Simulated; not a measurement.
Relaxed free-standing sheet of TePdS (a trial structure of the 1T type):

```
Pd S Te
1.0
     3.74422    0.00000    0.00000
    -1.87211    3.24259    0.00000
     0.00000    0.00000   32.00000
Pd S Te
1 1 1
Cartesian
  0.0000 0.0000 16.0967
  0.0000 2.1617 17.2865
  1.8721 1.0809 14.6168
```

These are results of an electronic-structure code, DFT PBE+D3(BJ), scalar-relativistic, plane waves, PAW, not measurements. Cutoff 420 eV; k points 12×12×1 on the computed 3-atom cell (Γ-centred); Gaussian smearing, width 0.02 eV; no spin polarisation. No periodic images along c.

```json
{
 "Band gap on the sampled k points": "0.30 eV",
 "Least direct gap": "0.89 eV",
 "Ionisation potential from the Kohn-Sham band edge": "6.07 eV (top face), 4.57 eV (bottom face)",
 "Electron affinity from the Kohn-Sham band edge": "5.77 eV (top face), 4.27 eV (bottom face)",
 "Bader charges (e)": "Pd1 0.15, S2 -0.33, Te3 0.18"
}
```

Path Γ–M–K–Γ, 16 steps a segment, one row in 2; levels in eV from the Fermi level, bands counted among those of the PAW valence electrons:

| k (1/Å) | point | band 18 | band 19 | band 20 | band 21 | band 22 | band 23 |
| --- | --- | --- | --- | --- | --- | --- | --- |
| 0.000 | Γ | -0.77 | -0.15 | -0.15 | 2.08 | 2.08 | 3.76 |
| 0.121 |  | -0.77 | -0.26 | -0.18 | 1.80 | 2.02 | 3.83 |
| 0.242 |  | -0.87 | -0.40 | -0.28 | 1.18 | 1.88 | 4.03 |
| 0.363 |  | -1.14 | -0.48 | -0.39 | 0.57 | 1.75 | 4.32 |
| 0.484 |  | -1.47 | -0.78 | -0.62 | 0.42 | 1.67 | 4.65 |
| 0.606 |  | -1.92 | -1.15 | -0.99 | 0.65 | 1.64 | 4.77 |
| 0.727 |  | -2.42 | -1.53 | -1.29 | 0.94 | 1.64 | 4.53 |
| 0.848 |  | -2.59 | -1.85 | -1.52 | 1.16 | 1.65 | 4.34 |
| 0.969 | M | -2.55 | -1.99 | -1.63 | 1.24 | 1.65 | 4.27 |
| 1.039 |  | -2.61 | -2.02 | -1.57 | 1.23 | 1.57 | 4.35 |
| 1.109 |  | -2.77 | -2.04 | -1.49 | 1.13 | 1.43 | 4.54 |
| 1.179 |  | -2.87 | -2.03 | -1.43 | 0.89 | 1.36 | 4.77 |
| 1.248 |  | -2.78 | -2.00 | -1.41 | 0.62 | 1.34 | 5.00 |
| 1.319 |  | -2.67 | -1.97 | -1.45 | 0.39 | 1.32 | 5.20 |
| 1.388 |  | -2.54 | -1.96 | -1.53 | 0.24 | 1.31 | 5.36 |
| 1.458 |  | -2.44 | -1.98 | -1.60 | 0.17 | 1.29 | 5.45 |
| 1.528 | K | -2.40 | -1.99 | -1.64 | 0.15 | 1.29 | 5.48 |
| 1.668 |  | -2.44 | -2.05 | -1.46 | 0.19 | 1.30 | 5.43 |
| 1.808 |  | -2.35 | -2.14 | -1.08 | 0.28 | 1.28 | 5.38 |
| 1.948 |  | -2.01 | -1.93 | -0.72 | 0.45 | 1.13 | 5.28 |
| 2.088 |  | -1.59 | -1.43 | -0.45 | 0.70 | 0.97 | 4.92 |
| 2.227 |  | -1.25 | -0.82 | -0.35 | 0.76 | 1.26 | 4.48 |
| 2.367 |  | -0.94 | -0.42 | -0.35 | 1.10 | 1.70 | 4.11 |
| 2.507 |  | -0.77 | -0.29 | -0.19 | 1.73 | 1.99 | 3.86 |
| 2.647 | Γ | -0.77 | -0.15 | -0.15 | 2.08 | 2.08 | 3.76 |

Spin-orbit coupling is left out, which matters for the bands of heavy elements. Gaps are read on the k points sampled, so a band crossing between them can be missed.

Cost: the PBE+D3(BJ) single point behind this (3 atoms in its input) took 2 min (wall time) on one thread (processor not recorded). The program was a development build.
